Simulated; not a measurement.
input.yaml

```yaml
crystal:
  lattice:
    - [2.145600255, 1.2387628848, 3.6587425267]
    - [-2.145600255, 1.2387628848, 3.6587425267]
    - [0.0, -2.4775257696, 3.6587425268]
  atoms:
    - { symbol: Sb, position: [0.2359371477, 0.2359371477, 0.2359371477] }
    - { symbol: Sb, position: [0.7640628523, 0.7640628523, 0.7640628523] }
hamiltonian:
  xc: lda
  pseudopotentials:
    kind: paw_fr
    paw:
      Sb: "pseudopotentials/Sb.paw"
basis:
  ecutwfc: 420
  fft_grid_basis: typed
kpoints:
  mp_grid: { grid: [9, 9, 9], shift: [0, 0, 0] }
magnetization:
  noncollinear: true
  spin_orbit: true
scf:
  occupations: { method: fermi_dirac, width: 0.1 }
```

Terminal output

```
Warning: the record states the generating functional pbe (its physics header spells it `PBE`), which answers neither for hamiltonian.xc's functional nor for the lda family's — results may be inconsistent (PPs are generated against a specific XC)
Engine: dft, aarch64-unknown-linux-gnu
Pseudopotentials: kind: paw_fr
Pseudopotential: Sb, paw_fr, valence charge 15, recommended cutoff 420 eV (normal) 
Functional definition: SPW92
  exchange = slater_x
  correlation = pw_c
non-collinear run that drives no moment, with spin-orbit: no starting moment large enough to seed its density (crystal.atoms[].spin), no starting occupations that ask for one, no magnetisation constraint and no magnetic field, so the semilocal B_xc is pinned to zero
Crystal: 2 atoms, lattice volume = 58.347 Å³
Basis set: ecut = 420 eV, 1153 PW (Γ)
Bands: 38, of which v1, the nominal top of the filled ones, is band 30 counted from 1 (29 counted from 0)
Symmetry: 12 space group operations + 12 with time reversal
Magnetic group: BNS 166.98 (UNI 1328), of the structure as read, at distance tolerance 3.9e-5 Å
k-points: 85 of 729
Projection manifold: j_resolved (fully-relativistic pseudo-atomic orbitals)
Non-local potential: Sb, projectors of the file, l = 0: 2, l = 1: 4, l = 2: 4, l = 3: 4
PAW form: soft (Blöchl's): semilocal exchange-correlation on the pseudo side does not see the compensation charge
PAW frozen core: Sb, regenerated for the run's functional, and the local potential with it (the file was generated under x = pbe(κ = 0.804, μ = 0.2195149727645171), c = pbe(β = 0.06672455060314922))
PAW one-centre angular grid: Sb, 590 points (default); XC on 64 Gauss nodes
Initial density: superposition of atomic densities (chi_scale 0.1, normalization cell)
Initial wavefunctions: pseudopotential atomic-orbital guess
Functional: x = slater, c = lda
SCF iter   1: F=—  HF=-12676.309779 eV  |F-HF|=—  |Δ(HF+E_count)|=         —  Δρ=1.52e-2  dr2=1.10e-1  dr2_m=0.00e0 (ungated)  ethr=3.10e-3  |M|=0.00e0 ∫|m|=0.00e0 μB  |m|>n=0.0e0 m-floor=0.0e0 τ_xc=0.0e0  β_m=0.30  ⟨swp⟩=9.9  Hψ=9430  notcnv=0  defer=2
spin=Noncollinear: Kerker preconditioning applied to the charge; magnetization (m_x, m_y, m_z) channels mix plain (no charge-response kernel on spin).
SCF iter   2: F=—  HF=-12676.297360 eV  |F-HF|=—  |Δ(HF+E_count)|=   1.24e-2  Δρ=1.18e-2  dr2=6.87e-2  dr2_m=0.00e0 (ungated)  ethr=3.68e-4  |M|=0.00e0 ∫|m|=0.00e0 μB  |m|>n=0.0e0 m-floor=0.0e0 τ_xc=0.0e0  β_m=0.65  ⟨swp⟩=1.1  Hψ=1962  notcnv=0  defer=6
SCF iter   3: F=—  HF=-12676.281978 eV  |F-HF|=—  |Δ(HF+E_count)|=   1.54e-2  Δρ=1.95e-3  dr2=3.13e-3  dr2_m=0.00e0 (ungated)  ethr=2.29e-4  |M|=0.00e0 ∫|m|=0.00e0 μB  |m|>n=0.0e0 m-floor=0.0e0 τ_xc=0.0e0  β_m=0.82  ⟨swp⟩=2.0  Hψ=2826  notcnv=0  defer=6
SCF iter   4: F=—  HF=-12676.281362 eV  |F-HF|=—  |Δ(HF+E_count)|=   6.16e-4  Δρ=6.54e-4  dr2=3.20e-4  dr2_m=0.00e0 (ungated)  ethr=1.04e-5  |M|=0.00e0 ∫|m|=0.00e0 μB  |m|>n=0.0e0 m-floor=0.0e0 τ_xc=0.0e0  β_m=0.89  ⟨swp⟩=2.3  Hψ=2621  notcnv=0  defer=6
SCF iter   5: F=—  HF=-12676.281326 eV  |F-HF|=—  |Δ(HF+E_count)|=   3.67e-5  Δρ=3.04e-4  dr2=7.92e-5  dr2_m=0.00e0 (ungated)  ethr=1.07e-6  |M|=0.00e0 ∫|m|=0.00e0 μB  |m|>n=0.0e0 m-floor=0.0e0 τ_xc=0.0e0  β_m=0.94  ⟨swp⟩=2.2  Hψ=2801  notcnv=0  defer=6
SCF iter   6: F=—  HF=-12676.281320 eV  |F-HF|=—  |Δ(HF+E_count)|=   5.49e-6  Δρ=5.14e-5  dr2=1.77e-6  dr2_m=0.00e0 (ungated)  ethr=2.64e-7  |M|=0.00e0 ∫|m|=0.00e0 μB  |m|>n=0.0e0 m-floor=0.0e0 τ_xc=0.0e0  β_m=0.95  ⟨swp⟩=3.0  Hψ=3029  notcnv=0  defer=6
SCF iter   7: F=-12676.281320 eV  HF=-12676.281320 eV  |F-HF|=4.05e-8  |Δ(HF+E_count)|=   2.19e-8  Δρ=1.03e-5  dr2=9.61e-8  dr2_m=0.00e0 (ungated)  ethr=3.33e-10  |M|=0.00e0 ∫|m|=0.00e0 μB  |m|>n=0.0e0 m-floor=0.0e0 τ_xc=0.0e0  ⟨swp⟩=1.8  Hψ=5088  notcnv=0
SCF 1 converged in 7 iterations: F = -12676.281320 eV  dr2 = 9.61e-8
SCF converged after 7 iterations
Magnetization: |M| = 0.0000 μB,  M = (+0.0000, +0.0000, +0.0000) μB
Absolute magnetization: 0.0000 μB (∫|m|)
  site 0: m = (+0.0000, +0.0000, +0.0000) μB, |m| = 0.0000 μB  (R = 1.20 Å)
  site 1: m = (+0.0000, +0.0000, +0.0000) μB, |m| = 0.0000 μB  (R = 1.20 Å)
Free energy (F): -12676.281320 eV
Harris-Foulkes:  -12676.281320 eV  (|F-HF|=4.05e-8)
Internal energy: -12676.269862 eV  (E = F + TS)
E sigma→0 (E₀):  -12676.275591 eV
Entropy (-TS):   -0.011458 eV (-5.729 meV/atom)
Fermi energy:    10.177806 eV
--- Per-component energies (eV) ---
  E_band       = -331.350815
  E_kinetic    = 417.857372
  E_local      = -3142.501328  (includes V_loc(G=0)·N_el)
  E_nonlocal   = 733.621317
  E_hartree    = 1423.009899
  E_xc         = -276.736288
  E_vxc        = -195.723686  (∫ρ·V_xc dr)
  E_paw        = -8858.202869  (= ΣΔE_a)
  E_vpaw       = -990.624043  (= ΣTr[D̂ρ^β])
  E_aug_tail   = -0.000004  (compensation charges beyond the density's cutoff)
  E_ewald      = -2974.449350
  E_core_change = 1.131389  (= ΣΔE_core)
  E_smearing   = -0.011458  (= −TS)
  E_closure    = 0.000000  (closes the sum)
  Σ components = -12676.281320   (vs F -12676.281320, Δ=0.00e0)
```

A run of the calculation behind this (2 atoms in its input) needed 11 s on 4 threads (processor not recorded). The program was a development build.
